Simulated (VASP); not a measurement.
GeSe in VASP 6.6.1, single-point calculation

INCAR

```
GGA = PE
SIGMA = 0.02
LREAL = .FALSE.
ALGO = Damped
NSW = 0
ENCUT = 520
LASPH = .TRUE.
IBRION = -1
NELM = 95
ISMEAR = -1
LWAVE = .FALSE.
TIME = 4
NBANDS = 17
LCHARG = .FALSE.
PREC = Accurate
EDIFF = 1E-7
ISIF = 2
```

KPOINTS

```
KPOINTS created by Atomic Simulation Environment
0
Gamma
8 8 8
0 0 0
```

POSCAR

```
Ge Se
 1.0000000000000000
     0.0000000000000000    2.7827816597999999    2.7827816597999999
     2.7827816597999999    0.0000000000000000    2.7827816597999999
     2.7827816597999999    2.7827816597999999    0.0000000000000000
 Ge  Se
   1   1
Cartesian
  0.0000000000000000  0.0000000000000000  0.0000000000000000
  2.7827816597999999  2.7827816597999999  2.7827816597999999
```

The recommended PBE PAW datasets give the neutral cell 20 valence electrons.

Command

```
mpirun -np 1 vasp_std
```

Q: Predict the outcome of this run.

A: It didn't converge.

OSZICAR

```
N       E                     dE             d eps       ncg     rms           ort
DAV:   1     0.167147658980E+03    0.16715E+03   -0.87481E+03   493   0.283E+03
DAV:   2     0.468724334518E+02   -0.12028E+03   -0.11599E+03   493   0.463E+02
DAV:   3     0.360843400592E+01   -0.43264E+02   -0.41577E+02   493   0.176E+02
DAV:   4    -0.672763632167E+01   -0.10336E+02   -0.10082E+02   493   0.959E+01
DAV:   5    -0.831266921415E+01   -0.15850E+01   -0.15735E+01   493   0.354E+01
SDA:   6    -0.816233469864E+01    0.15033E+00   -0.24431E+01   493   0.611E+00   0.000E+00
DMP:   7    -0.328089821284E+01    0.48814E+01   -0.84669E+02   493   0.206E+02  -0.316E+01
DMP:   8     0.188615627237E+03    0.19190E+03   -0.17866E+05   493   0.445E+04  -0.875E+02
DMP:   9     0.944439301646E+03    0.75582E+03   -0.72593E+05   493   0.181E+05  -0.352E+03
DMP:  10     0.417499355618E+03   -0.52694E+03   -0.19713E+05   493   0.490E+04  -0.147E+03
...
DMP:  87     0.290745494786E+03   -0.93996E+02   -0.63393E+06   493   0.138E+06  -0.122E+06
DMP:  88     0.384222159686E+03    0.93477E+02   -0.40657E+00   493   0.106E+00   0.237E-01
DMP:  89     0.290286938397E+03   -0.93935E+02   -0.24419E+06   493   0.530E+05  -0.468E+05
DMP:  90     0.383742647007E+03    0.93456E+02   -0.38987E+00   493   0.101E+00   0.181E-01
DMP:  91     0.289869926758E+03   -0.93873E+02    0.13004E+07   493  -0.282E+06   0.249E+06
DMP:  92     0.383301247569E+03    0.93431E+02   -0.37015E+00   493   0.947E-01   0.128E-01
DMP:  93     0.289481783176E+03   -0.93819E+02   -0.65354E+06   493   0.142E+06  -0.125E+06
DMP:  94     0.382897360131E+03    0.93416E+02   -0.35034E+00   493   0.890E-01   0.842E-02
DMP:  95     0.289140005903E+03   -0.93757E+02   -0.55697E+08   493   0.121E+08  -0.107E+08
   1 F= 0.28914001E+03 E0= 0.28914001E+03  d E =0.000000E+00
```

Standard output (part)

```
POSCAR found type information on POSCAR GeSe
 POSCAR found :  2 types and       2 ions
 LDA part: xc-table for (Slater+PW92), standard interpolation
 POSCAR, INCAR and KPOINTS ok, starting setup
 WAVECAR not read
 entering main loop
 final diagonalization occupied
|     The electronic self-consistency was not achieved in the given           |
|     number of steps (NELM). The forces and other quantities evaluated       |
|     might not be reliable so examine the results carefully. If you find     |
|     spurious results, we suggest increasing NELM, if you were close to      |
|     convergence or switching to a different ALGO or adjusting the           |
|     density mixing parameters otherwise.                                    |
```

The fault: damping step far too long.

The VASP run behind this (2 atoms in its input) lasted 73 s of wall time on one MPI rank of Intel Xeon Platinum 8488C. The host was shared, so the time is rough.
